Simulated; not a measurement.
A free-standing 2H monolayer of MoTe2, relaxed with r2SCAN, was run in a plane-wave code under altered settings. All numbers are computed, without spin polarisation but where a row says otherwise.

```yaml
crystal:
  lattice:
    - [3.56136, 0.00000, 0.00000]
    - [-1.78068, 3.08423, 0.00000]
    - [0.00000, 0.00000, 31.53418]
  atoms:
    - { symbol: Mo, position: [0.33333, 0.66667, 0.28540] }
    - { symbol: Te, position: [0.66667, 0.33333, 0.34214] }
    - { symbol: Te, position: [0.66667, 0.33333, 0.22867] }
```
Periodic in the plane only; c spans the vacuum.

The base run's other keys:
```yaml
crystal:
  periodic: [true, true, false]
kpoints:
  mp_grid: { grid: [6, 6, 1] }
hamiltonian:
  xc: pbe
scf:
  occupations: { method: fixed }
  n_extra_bands: 4
```

It takes 7 iterations with 6699 plane waves at 420 eV and 7 k points, and leaves a mean stress of +0.24 N/m. The gap over this mesh is 1.045 eV. It ran on 4 threads of Arm Neoverse N1 (shared host).

Outcomes, with energy and stress as changes against the base:
```csv
setting,outcome,ΔF (meV/atom),Δ mean stress (N/m),gap on the mesh (eV),iterations,wall time
"kpoints.mp_grid.grid: [4, 4, 1]",converged,-16.0,-0.10,1.701,8,2.7 s
basis.ecutwfc: 750,converged,-1.1,-0.01,1.045,8,7.5 s
scf.mixing.ndim: 1,not converged,–,–,–,60,32 s
basis.ecutwfc: 300,"converged, warned",+59,0.00,1.046,8,2.3 s
hamiltonian.dispersion: d3bj,converged,-390,-1.73,1.045,7,3 s
scf.occupations: fermi_dirac 0.2,converged,-3.6,+0.08,1.048,8,3.4 s
scf.occupations: gaussian 0.05,converged,0.0,0.00,1.045,7,3.1 s
scf.occupations: fermi_dirac 0.05,converged,0.0,0.00,1.045,7,3.1 s
"kpoints.mp_grid.shift: [0.5, 0.5, 0.5]","converged, warned",-0.8,+0.01,1.347,7,5.2 s
"kpoints.mp_grid.grid: [5, 5, 1]",converged,+1.0,+0.08,1.444,7,2.7 s
scf.eigensolver.kind: dense,refused,–,–,–,–,0.25 s
```
A dash marks a value that wasn't obtained or can't be compared. Stress is positive in compression. Its mean hides that meshes of lower symmetry stress the axes unequally. The base took 3.1 s.

- kpoints.mp_grid.grid: [4, 4, 1]. The free energy moves by -16.0 meV an atom, the mean stress by -0.10 N/m and the gap on the mesh by +0.656 eV (to 1.701). The gap changes mostly because other points are sampled; a mesh that misses a band edge overestimates it. The mesh is too coarse.
- scf.mixing.ndim: 1. The calculation stopped without meeting its thresholds. It stopped after 60 iterations; the base needs 7. Nothing that it printed is a property of the solid. Error: did not converge after 60 iterations: dr2 = 1.75e2 (threshold 1.00e-7), under the density mixer `msr1`, which `scf.mixing.algorithm: auto` chose by the deck's other keys (type `scf.mixing.algorithm: msr1` to keep it) […]
- basis.ecutwfc: 300. 3929 plane waves in place of 6699. The free energy moves by +59 meV an atom, the mean stress by 0.00 N/m and the gap on the mesh by +0.001 eV (to 1.046). The basis is too small: these are errors of the cutoff. Warned: cutoff below recommended.
- hamiltonian.dispersion: d3bj. The free energy moves by -390 meV an atom, the mean stress by -1.73 N/m and the gap on the mesh by 0.000 eV (to 1.045). A pairwise correction adds to energy, forces and stress and leaves the bands alone.
- kpoints.mp_grid.shift: [0.5, 0.5, 0.5]. The free energy moves by -0.8 meV an atom, the mean stress by +0.01 N/m and the gap on the mesh by +0.302 eV (to 1.347). The mesh breaks the crystal's symmetry, so the stress, and any force that symmetry no longer fixes, lose it too. The gap changes mostly because other points are sampled; a mesh that misses a band edge overestimates it. Warned: symmetry narrowed by mesh.
- kpoints.mp_grid.grid: [5, 5, 1]. The free energy moves by +1.0 meV an atom, the mean stress by +0.08 N/m and the gap on the mesh by +0.399 eV (to 1.444). The gap changes mostly because other points are sampled; a mesh that misses a band edge overestimates it. The mesh is too coarse.
- scf.eigensolver.kind: dense. The program doesn't start. Error: memory limit exceeded: the `scf loop` phase needs 19.52 GiB against the run's memory maximum of 4.50 GiB; largest carriers: dense eigenproblem work in flight 14.11 GiB, dense eigenproblem matrices 4.77 GiB, unmodelled-tail allowance 0.36 GiB, ion tables 0.07 GiB, projector tables 0.06 GiB […]

Within 1 meV an atom, 0.1 N/m and 0.005 eV of the base stay: scf.occupations: gaussian 0.05; scf.occupations: fermi_dirac 0.05.

No spin-orbit coupling is included; it can move band edges with weight on the heavy atoms by tenths of an eV.
